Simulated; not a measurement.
# The perfect armchair MoS2 nanoribbon (N = 9, bare edges), part 3 of 4

Wanted: the relaxed geometry and the bands of the armchair MoS2 nanoribbon (N = 9, bare edges).

DFT PBE, plane waves, PAW; relaxation of a wire's period (the session's first sound run).

So far, band gap (eV): step 3 (bands of the perfect wire, PBE) 0.491; step 4 (LDA PBE, k-mesh 1×1×11) 0.437; step 5 (PBEsol PBE, k-mesh 1×1×11) 0.475; step 6 (r2SCAN PBE, cutoff 500 eV, k-mesh 1×1×11) 0.662; step 8 (PBE spin-orbit, k-mesh 1×1×10) 0.488.

## 9. At a strained period, period over the relaxed period 1.1, k-mesh 1×1×10

This step: DFT PBE, plane waves, PAW; relaxation at a fixed period.

The period is set to 1.1 times the relaxed one and the atoms relax within it: strain changes bond lengths and angles, which shifts the bands against each other. Against the first PBE run of this kind, the mesh along the wire has 10 points against 15.

The cell differs from the one that the last finished run ended in (c 5.477 → 6.025 Å).

Input file input.yaml:

```yaml
crystal:
  lattice:
    - [19.72, 0.0, 0.0]
    - [0.0, 10.12, 0.0]
    - [0.0, 0.0, 6.0252149005]
  atoms:
    - { symbol: Mo, position: [0.186113612, 0.5, 0.02191082], spin: 0.3 }
    - { symbol: Mo, position: [0.338211396, 0.5, 0.994238052] }
    - { symbol: Mo, position: [0.5, 0.5, 0.001082978] }
    - { symbol: Mo, position: [0.661788604, 0.5, 0.994238052] }
    - { symbol: Mo, position: [0.813886388, 0.5, 0.02191082], spin: 0.3 }
    - { symbol: S, position: [0.172854729, 0.653692703, 0.32441609] }
    - { symbol: S, position: [0.172854729, 0.346307297, 0.32441609] }
    - { symbol: S, position: [0.336591652, 0.651529281, 0.334331022] }
    - { symbol: S, position: [0.336591652, 0.348470719, 0.334331022] }
    - { symbol: S, position: [0.5, 0.655267642, 0.333949046] }
    - { symbol: S, position: [0.5, 0.344732358, 0.333949046] }
    - { symbol: S, position: [0.663408348, 0.651529281, 0.334331022] }
    - { symbol: S, position: [0.663408348, 0.348470719, 0.334331022] }
    - { symbol: S, position: [0.827145271, 0.653692703, 0.32441609] }
    - { symbol: S, position: [0.827145271, 0.346307297, 0.32441609] }
    - { symbol: Mo, position: [0.253430809, 0.5, 0.508526083] }
    - { symbol: Mo, position: [0.41938831, 0.5, 0.499549702] }
    - { symbol: Mo, position: [0.58061169, 0.5, 0.499549702] }
    - { symbol: Mo, position: [0.746569191, 0.5, 0.508526083] }
    - { symbol: S, position: [0.258372805, 0.65797553, 0.828579015] }
    - { symbol: S, position: [0.258372805, 0.34202447, 0.828579015] }
    - { symbol: S, position: [0.419459796, 0.654654871, 0.833316275] }
    - { symbol: S, position: [0.419459796, 0.345345129, 0.833316275] }
    - { symbol: S, position: [0.580540204, 0.654654871, 0.833316275] }
    - { symbol: S, position: [0.580540204, 0.345345129, 0.833316275] }
    - { symbol: S, position: [0.741627195, 0.65797553, 0.828579015] }
    - { symbol: S, position: [0.741627195, 0.34202447, 0.828579015] }
magnetization:
  spin_polarized: true
kpoints:
  mp_grid: { grid: [1, 1, 10] }
  band_path: { path: ["Γ", Z], npoints: 50 }
scf:
  occupations: { method: fermi_dirac, width: 0.05 }
hamiltonian:
  xc: pbe
relax:
  max_steps: 40
  f_tol: 0.02
output:
  stress: true
```

On the command line:

```bash
> dft run input.yaml --threads 8 --pin off --max-ram 16384MiB --backend cpu --events-out ev --progress --plain --runs-dir out
```

Numbers of over 12 decimals in the logs are rounded to 6 here.

The program printed:

```text
Warning: output.stress: scf.convergence.dr2_threshold = 1e-7 eV (the SCF's general default) is looser than the 2.7e-9 eV advised for a printed stress (1e-10 eV for each atom of the cell: 27). What an SCF threshold leaves in a stress goes as its square root, and in the free energy as the threshold itself, and one threshold admits the most on a small cell: [figures from the program's tests cut] Every solve of this run  [...]
[...]
Crystal: 27 atoms, lattice volume = 1202.430 Å³
Basis set: ecut = 420 eV, 23465 PW (Γ), exchange–correlation on 270×144×90 points (8 copies of the dense FFT grid, shifted against one another)
Bands: 145, of which v1, the nominal top of the filled ones, is band 117 counted from 1 (116 counted from 0)
Symmetry: 4 space group operations
[...]
k-points: 6 of 10 (time reversal used)
[...]
Starting moments: Σ|m| = 0.6 μB on 2 of 27 sites
[...]
SCF iter   1: F=—  HF=-60870.715347 eV  |F-HF|=—  |Δ(HF+E_count)|=         —  Δρ=3.14e-2 (↑3.14e-2 ↓3.10e-2)  dr2=8.69e1  dr2_m=4.67e-3  M=0.305 μB ∫|m|=0.596 μB  β_m=0.30  ethr=3.10e-3  ⟨swp⟩=8.6  Hψ=7760  notcnv=0
[...]
SCF iter  18: F=-60854.474842 eV  HF=-60854.474842 eV  |F-HF|=3.32e-7  |Δ(HF+E_count)|=   4.18e-7  Δρ=2.79e-6 (↑2.79e-6 ↓2.07e-6)  dr2=5.36e-7  dr2_m=1.40e-8  M=0.000 μB ∫|m|=0.001 μB  ethr=2.44e-9  ⟨swp⟩=2.8  Hψ=3282  notcnv=0
[...]
SCF 1 converged in 18 iterations: F = -60854.474842 eV  dr2 = 5.36e-7
[...]
relax step   1: F+E_penalty+E_count = -60854.47484157 eV  Δ(F+E_penalty+E_count) = +0.000e0 eV  max|allowed force component| = 1.683e0 eV/Å  Δτ_max = 0.0000 Å  (18 SCF iters, dr2 threshold 1.00e-5 eV, accepted)
[...]
SCF iter  12: F=-60855.286845 eV  HF=-60855.286853 eV  |F-HF|=7.65e-6  |Δ(HF+E_count)|=   1.06e-5  Δρ=1.06e-5 (↑1.06e-5 ↓6.92e-6)  dr2=9.59e-6  dr2_m=1.14e-7  M=-0.000 μB ∫|m|=0.005 μB  ethr=1.31e-8  ⟨swp⟩=2.0  Hψ=4937  notcnv=0
[...]
SCF 2 converged in 12 iterations: F = -60855.286845 eV  dr2 = 9.59e-6
[...]
relax step   2: F+E_penalty+E_count = -60855.28684495 eV  Δ(F+E_penalty+E_count) = -8.120e-1 eV  max|allowed force component| = 5.686e-1 eV/Å  Δτ_max = 0.1945 Å  (12 SCF iters, dr2 threshold 1.00e-4 eV, accepted)
[...]
SCF iter  12: F=-60855.355398 eV  HF=-60855.355398 eV  |F-HF|=1.07e-7  |Δ(HF+E_count)|=   8.71e-7  Δρ=3.53e-6 (↑2.95e-6 ↓3.53e-6)  dr2=3.51e-7  dr2_m=4.60e-8  M=-0.000 μB ∫|m|=0.003 μB  ethr=3.00e-9  ⟨swp⟩=2.0  Hψ=4661  notcnv=0
[...]
SCF 3 converged in 12 iterations: F = -60855.355398 eV  dr2 = 3.51e-7
relax step   3: F+E_penalty+E_count = -60855.35539807 eV  Δ(F+E_penalty+E_count) = -6.855e-2 eV  max|allowed force component| = 3.860e-1 eV/Å  Δτ_max = 0.1635 Å  (12 SCF iters, dr2 threshold 2.02e-5 eV, accepted)
[...]
relax step   4: F+E_penalty+E_count = -60855.33127994 eV  Δ(F+E_penalty+E_count) = +2.412e-2 eV  max|allowed force component| = 5.978e-1 eV/Å  Δτ_max = 0.0745 Å  (9 SCF iters, dr2 threshold 1.70e-5 eV, rejected (line search))
[...]
relax step   5: F+E_penalty+E_count = -60855.44902939 eV  Δ(F+E_penalty+E_count) = -9.363e-2 eV  max|allowed force component| = 1.479e-1 eV/Å  Δτ_max = 0.0368 Å  (16 SCF iters, accepted)
[...]
relax step   6: F+E_penalty+E_count = -60855.48429575 eV  Δ(F+E_penalty+E_count) = -3.527e-2 eV  max|allowed force component| = 5.957e-2 eV/Å  Δτ_max = 0.0537 Å  (12 SCF iters, dr2 threshold 3.21e-6 eV, accepted)
[...]
relax step   7: F+E_penalty+E_count = -60855.48577069 eV  Δ(F+E_penalty+E_count) = -1.475e-3 eV  max|allowed force component| = 2.067e-2 eV/Å  Δτ_max = 0.0131 Å  (9 SCF iters, dr2 threshold 5.21e-7 eV, accepted)
SCF iter   1: F=—  HF=-60855.485905 eV  |F-HF|=—  |Δ(HF+E_count)|=         —  Δρ=1.82e-4 (↑1.82e-4 ↓1.72e-4)  dr2=9.58e-4  dr2_m=9.19e-6  M=-0.000 μB ∫|m|=0.001 μB  β_m=0.65  ethr=3.67e-6  ⟨swp⟩=2.2  Hψ=3169  notcnv=0  defer=150
[...]
SCF iter  10: F=-60855.486047 eV  HF=-60855.486047 eV  |F-HF|=2.75e-8  |Δ(HF+E_count)|=   5.12e-9  Δρ=5.12e-7 (↑4.86e-7 ↓5.12e-7)  dr2=3.10e-8  dr2_m=2.75e-11  M=-0.000 μB ∫|m|=0.000 μB  ethr=1.50e-11  ⟨swp⟩=2.0  Hψ=5009  notcnv=0
[...]
SCF 8 converged in 10 iterations: F = -60855.486047 eV  dr2 = 3.10e-8
relax step   8: F+E_penalty+E_count = -60855.48604740 eV  Δ(F+E_penalty+E_count) = -2.767e-4 eV  max|allowed force component| = 1.028e-2 eV/Å  Δτ_max = 0.0073 Å  (10 SCF iters, accepted)
[...]
the band table was solved once a step of the walk had ended and its energy, with any forces and stress, was formed, with the checks that follow a solve (8120 applications of the Hamiltonian). They found nothing against the state; the energy, forces and stress were not computed again (output.eigenvalues in the input reference)
[...]
SCF converged after 10 iterations
Magnetization: -0.0000 μB (117.0000 up, 117.0000 down)
Absolute magnetization: 0.0001 μB (∫|ρ↑−ρ↓|, with the PAW one-centre terms)
[...]
Per-site moments (μB) at R_I (Å): [(-8.044735238586022e-6, 0.935203), (7.30236301724198e-7, 0.992265), (2.8493052922865486e-7, 0.996519), (7.30236301689676e-7, 0.992265), (-8.04473523848566e-6, 0.935203), (7.20431697525476e-7, 0.935203), (7.204316975823272e-7, 0.935203), (-2.151468284801004e-7, 0.996159), (-2.1514682847438067e-7, 0.996159), (1.943250450819098e-8, 0.993680), (1.9432504550839313e-8, 0.993680), (-2.1514 [...]
Free energy (F): -60855.486047 eV
[...]
Internal energy: -60855.460758 eV  (E = F + TS)
E sigma→0 (E₀):  -60855.473403 eV
Entropy (-TS):   -0.025289 eV (-0.937 meV/atom)
Fermi energy:    1.252256 eV
[...]
--- Forces (eV/Å), atoms counted from 1 ---
  atom   1  Mo     0.01011804     0.00000000     0.00289254
  atom   2  Mo     0.00367887     0.00000000     0.00347591
  atom   3  Mo     0.00000000     0.00000000    -0.00247988
  atom   4  Mo    -0.00367887     0.00000000     0.00347591
  atom   5  Mo    -0.01011804     0.00000000     0.00289254
  atom   6  S      0.00297750     0.00140186    -0.00202862
  atom   7  S      0.00297750    -0.00140186    -0.00202862
  atom   8  S     -0.00158975    -0.00387468    -0.00336698
  atom   9  S     -0.00158975     0.00387468    -0.00336698
  atom  10  S     -0.00000000    -0.00042126    -0.00017350
  atom  11  S      0.00000000     0.00042126    -0.00017350
  atom  12  S      0.00158975    -0.00387468    -0.00336698
  atom  13  S      0.00158975     0.00387468    -0.00336698
  atom  14  S     -0.00297750     0.00140186    -0.00202862
  atom  15  S     -0.00297750    -0.00140186    -0.00202862
  atom  16  Mo    -0.00932015     0.00000000    -0.00221339
  atom  17  Mo     0.01028134     0.00000000     0.00044714
  atom  18  Mo    -0.01028134     0.00000000     0.00044714
  atom  19  Mo     0.00932015     0.00000000    -0.00221339
  atom  20  S     -0.00204828     0.00389685     0.00215284
  atom  21  S     -0.00204828    -0.00389685     0.00215284
  atom  22  S      0.00015373     0.00243730     0.00166425
  atom  23  S      0.00015373    -0.00243730     0.00166425
  atom  24  S     -0.00015373     0.00243730     0.00166425
  atom  25  S     -0.00015373    -0.00243730     0.00166425
  atom  26  S      0.00204828     0.00389685     0.00215284
  atom  27  S      0.00204828    -0.00389685     0.00215284
  max |Σ_I F_I| component: 6.35e-5 eV/Å
--- Stress (GPa, compression-positive) ---
       -0.007658       0.000000       0.000000
        0.000000       0.053958       0.000000
        0.000000       0.000000      -5.058896
  P = ⅓ Tr σ = -1.6709 GPa (-16.709 kbar)
--- Band table (eV; the first three rows and the last of 12) ---
  k-point 0 ↑: bands = [... 113 lower, 0.4611, 0.7372, 0.9235, 0.9273, 1.4559, 1.4759, 1.5175, 1.5704, ... 24 higher]
  k-point 1 ↑: bands = [... 113 lower, 0.4500, 0.7644, 0.8946, 0.9530, 1.4647, 1.4780, 1.5066, 1.5610, ... 24 higher]
  k-point 2 ↑: bands = [... 113 lower, 0.4166, 0.7344, 0.8953, 1.0058, 1.4834, 1.4855, 1.5007, 1.5512, ... 24 higher]
  k-point 5 ↓: bands = [... 113 lower, 0.4290, 0.4333, 1.0589, 1.0995, 1.5022, 1.5130, 1.6919, 1.6929, ... 24 higher]
--- Relaxed structure (8 steps of the walk, 7 accepted, 0 SCFs on fresh bases) ---
  F+E_penalty+E_count = -60855.48604740 eV   max|allowed force component| = 1.028e-2 eV/Å
  atoms:
    - { symbol: Mo, position: [0.196543, 0.5, 0.057233] }
    - { symbol: Mo, position: [0.341074, 0.5, 0.990073] }
    - { symbol: Mo, position: [0.5, 0.5, 0.00182113] }
    - { symbol: Mo, position: [0.658926, 0.5, 0.990073] }
    - { symbol: Mo, position: [0.803457, 0.5, 0.057233] }
    - { symbol: S, position: [0.183928, 0.656160, 0.323853] }
    - { symbol: S, position: [0.183928, 0.343840, 0.323853] }
    - { symbol: S, position: [0.339955, 0.645498, 0.328018] }
    - { symbol: S, position: [0.339955, 0.354502, 0.328018] }
    - { symbol: S, position: [0.5, 0.651633, 0.330008] }
    - { symbol: S, position: [0.5, 0.348367, 0.330008] }
    - { symbol: S, position: [0.660045, 0.645498, 0.328018] }
    - { symbol: S, position: [0.660045, 0.354502, 0.328018] }
    - { symbol: S, position: [0.816072, 0.656160, 0.323853] }
    - { symbol: S, position: [0.816072, 0.343840, 0.323853] }
    - { symbol: Mo, position: [0.258589, 0.5, 0.513688] }
    - { symbol: Mo, position: [0.421511, 0.5, 0.500275] }
    - { symbol: Mo, position: [0.578489, 0.5, 0.500275] }
    - { symbol: Mo, position: [0.741411, 0.5, 0.513688] }
    - { symbol: S, position: [0.261358, 0.653708, 0.823852] }
    - { symbol: S, position: [0.261358, 0.346292, 0.823852] }
    - { symbol: S, position: [0.421292, 0.650915, 0.828183] }
    - { symbol: S, position: [0.421292, 0.349085, 0.828183] }
    - { symbol: S, position: [0.578708, 0.650915, 0.828183] }
    - { symbol: S, position: [0.578708, 0.349085, 0.828183] }
    - { symbol: S, position: [0.738642, 0.653708, 0.823852] }
    - { symbol: S, position: [0.738642, 0.346292, 0.823852] }
```

Run time: 9 min. Hardware: 8 threads of Intel Xeon at 2.70GHz, shared host; peak memory 13 GiB; 66 min of CPU time.

Relaxation path:

| step | energy less that of the first step (eV) | largest force component (eV/Å) |
| --- | --- | --- |
| 1 | 0.0000 | 1.6833 |
| 2 | -0.8120 | 0.5686 |
| 3 | -0.8806 | 0.3860 |
| 4 | -0.8564 | 0.5978 |
| 5 | -0.9742 | 0.1479 |
| 6 | -1.0095 | 0.0596 |
| 7 | -1.0109 | 0.0207 |
| 8 | -1.0112 | 0.0103 |

Relaxation step 4 was tried and not accepted.

The run keeps the 4 symmetry operations that it works with, so distortions that break them were not tested.

The atoms that moved most (Å):

| atom | dx | dy | dz | length |
| --- | --- | --- | --- | --- |
| Mo5 | -0.206 | 0.000 | 0.213 | 0.296 |
| Mo1 | 0.206 | 0.000 | 0.213 | 0.296 |
| S6 | 0.218 | 0.025 | -0.003 | 0.220 |
| S7 | 0.218 | -0.025 | -0.003 | 0.220 |
| S14 | -0.218 | 0.025 | -0.003 | 0.220 |
| S15 | -0.218 | -0.025 | -0.003 | 0.220 |
| Mo19 | -0.102 | 0.000 | 0.031 | 0.106 |
| Mo16 | 0.102 | 0.000 | 0.031 | 0.106 |

The relaxed structure:

```cif
data_structure
_symmetry_space_group_name_H-M 'P 1'
_symmetry_Int_Tables_number 1
_cell_length_a 19.7200
_cell_length_b 10.1200
_cell_length_c 6.0252
_cell_angle_alpha 90.000
_cell_angle_beta 90.000
_cell_angle_gamma 90.000
_cell_volume 1202.43
loop_
_atom_site_label
_atom_site_type_symbol
_atom_site_fract_x
_atom_site_fract_y
_atom_site_fract_z
_atom_site_occupancy
Mo1 Mo 0.19654 0.50000 0.05723 1
Mo2 Mo 0.34107 0.50000 0.99007 1
Mo3 Mo 0.50000 0.50000 0.00182 1
Mo4 Mo 0.65893 0.50000 0.99007 1
Mo5 Mo 0.80346 0.50000 0.05723 1
S6 S 0.18393 0.65616 0.32385 1
S7 S 0.18393 0.34384 0.32385 1
S8 S 0.33995 0.64550 0.32802 1
S9 S 0.33995 0.35450 0.32802 1
S10 S 0.50000 0.65163 0.33001 1
S11 S 0.50000 0.34837 0.33001 1
S12 S 0.66005 0.64550 0.32802 1
S13 S 0.66005 0.35450 0.32802 1
S14 S 0.81607 0.65616 0.32385 1
S15 S 0.81607 0.34384 0.32385 1
Mo16 Mo 0.25859 0.50000 0.51369 1
Mo17 Mo 0.42151 0.50000 0.50027 1
Mo18 Mo 0.57849 0.50000 0.50027 1
Mo19 Mo 0.74141 0.50000 0.51369 1
S20 S 0.26136 0.65371 0.82385 1
S21 S 0.26136 0.34629 0.82385 1
S22 S 0.42129 0.65091 0.82818 1
S23 S 0.42129 0.34909 0.82818 1
S24 S 0.57871 0.65091 0.82818 1
S25 S 0.57871 0.34909 0.82818 1
S26 S 0.73864 0.65371 0.82385 1
S27 S 0.73864 0.34629 0.82385 1
```

Numbers from this step:

* energy at zero smearing: -60855.4734 eV
* band gap: 0.356 eV

The gap is 0.356 eV, against 0.491 eV under PBE at the relaxed period, with no moment.

## 10. Strain along the wire, period over the relaxed period 0.94, k-mesh 1×1×12

The period is set to 0.94 times the relaxed one and the atoms relax within it: strain changes bond lengths and angles, which shifts the bands against each other. Against the first PBE run of this kind, the mesh along the wire has 12 points against 15.

The cell differs from the one that the last finished run ended in (c 6.025 → 5.149 Å).

Edit input.yaml of step 9 so:

```diff
@@ -4,3 +4,3 @@
     - [0.0, 10.12, 0.0]
-    - [0.0, 0.0, 6.0252149005]
+    - [0.0, 0.0, 5.1488200059]
   atoms:
@@ -36,3 +36,3 @@
 kpoints:
-  mp_grid: { grid: [1, 1, 10] }
+  mp_grid: { grid: [1, 1, 12] }
   band_path: { path: ["Γ", Z], npoints: 50 }
```

The program printed:

```text
[...]
Crystal: 27 atoms, lattice volume = 1027.531 Å³
Basis set: ecut = 420 eV, 20057 PW (Γ), exchange–correlation on 270×144×72 points (8 copies of the dense FFT grid, shifted against one another)
Bands: 145, of which v1, the nominal top of the filled ones, is band 117 counted from 1 (116 counted from 0)
[...]
- { symbol: Mo, position: [0.417663, 0.5, 0.496033] }
    - { symbol: Mo, position: [0.582337, 0.5, 0.496033] }
    - { symbol: Mo, position: [0.750860, 0.5, 0.502066] }
[...]
- { symbol: S, position: [0.582360, 0.656638, 0.835950] }
    - { symbol: S, position: [0.582360, 0.343362, 0.835950] }
    - { symbol: S, position: [0.746432, 0.659406, 0.832846] }
    - { symbol: S, position: [0.746432, 0.340594, 0.832846] }
[key lines of the parts left out:]
SCF converged after 7 iterations
Magnetization: 0.0000 μB (117.0000 up, 117.0000 down)
Free energy (F): -60856.539189 eV
Fermi energy:    2.311939 eV
P = ⅓ Tr σ = 1.5473 GPa (15.473 kbar)
```

The job ended after 7 min (8 threads; peak memory 11 GiB; 53 min of CPU time).

The steps of the relaxation:

| step | energy less that of the first step (eV) | largest force component (eV/Å) |
| --- | --- | --- |
| 1 | 0.0000 | 1.6858 |
| 2 | -0.5586 | 0.4766 |
| 3 | -0.5877 | 0.2931 |
| 4 | -0.5978 | 0.0675 |
| 5 | -0.5991 | 0.0252 |
| 6 | -0.5994 | 0.0095 |

Forces are held to the 4 operations that the run works with; a distortion that breaks them can't arise in this run.

The atoms that moved most (Å):

| atom | dx | dy | dz | length |
| --- | --- | --- | --- | --- |
| Mo5 | 0.169 | 0.000 | -0.105 | 0.199 |
| Mo1 | -0.169 | 0.000 | -0.105 | 0.199 |
| S15 | 0.182 | 0.014 | 0.031 | 0.185 |
| S14 | 0.182 | -0.014 | 0.031 | 0.185 |
| S7 | -0.182 | 0.014 | 0.031 | 0.185 |
| S6 | -0.182 | -0.014 | 0.031 | 0.185 |
| S21 | -0.095 | -0.014 | 0.022 | 0.098 |
| S20 | -0.095 | 0.014 | 0.022 | 0.098 |

Final coordinates:

```cif
data_structure
_symmetry_space_group_name_H-M 'P 1'
_symmetry_Int_Tables_number 1
_cell_length_a 19.7200
_cell_length_b 10.1200
_cell_length_c 5.1488
_cell_angle_alpha 90.000
_cell_angle_beta 90.000
_cell_angle_gamma 90.000
_cell_volume 1027.53
loop_
_atom_site_label
_atom_site_type_symbol
_atom_site_fract_x
_atom_site_fract_y
_atom_site_fract_z
_atom_site_occupancy
Mo1 Mo 0.17753 0.50000 0.00161 1
Mo2 Mo 0.33525 0.50000 0.99258 1
Mo3 Mo 0.50000 0.50000 0.99734 1
Mo4 Mo 0.66475 0.50000 0.99258 1
Mo5 Mo 0.82247 0.50000 0.00161 1
S6 S 0.16362 0.65230 0.33043 1
S7 S 0.16362 0.34770 0.33043 1
S8 S 0.33371 0.65439 0.33715 1
S9 S 0.33371 0.34561 0.33715 1
S10 S 0.50000 0.65719 0.33629 1
S11 S 0.50000 0.34281 0.33629 1
S12 S 0.66629 0.65439 0.33715 1
S13 S 0.66629 0.34561 0.33715 1
S14 S 0.83638 0.65230 0.33043 1
S15 S 0.83638 0.34770 0.33043 1
Mo16 Mo 0.24914 0.50000 0.50207 1
Mo17 Mo 0.41766 0.50000 0.49603 1
Mo18 Mo 0.58234 0.50000 0.49603 1
Mo19 Mo 0.75086 0.50000 0.50207 1
S20 S 0.25357 0.65941 0.83285 1
S21 S 0.25357 0.34059 0.83285 1
S22 S 0.41764 0.65664 0.83595 1
S23 S 0.41764 0.34336 0.83595 1
S24 S 0.58236 0.65664 0.83595 1
S25 S 0.58236 0.34336 0.83595 1
S26 S 0.74643 0.65941 0.83285 1
S27 S 0.74643 0.34059 0.83285 1
```

This step gave:

| Item | Value |
| --- | --- |
| energy at zero smearing | -60856.5365 eV |
| band gap | 0.392 eV |

The gap is 0.392 eV, against 0.491 eV under PBE at the relaxed period, with no moment.

[end of part 3 of 4]

[Logs are printed without paths, hosts, clocks, repeated set-up lines and the standing remarks that a program may print on its own settings, such as how far it seeks lower states.]

[Hosts, paths, dates, database ids (printed as entryN), source tags and the programs' standing remarks are cut or masked in the printed files.]
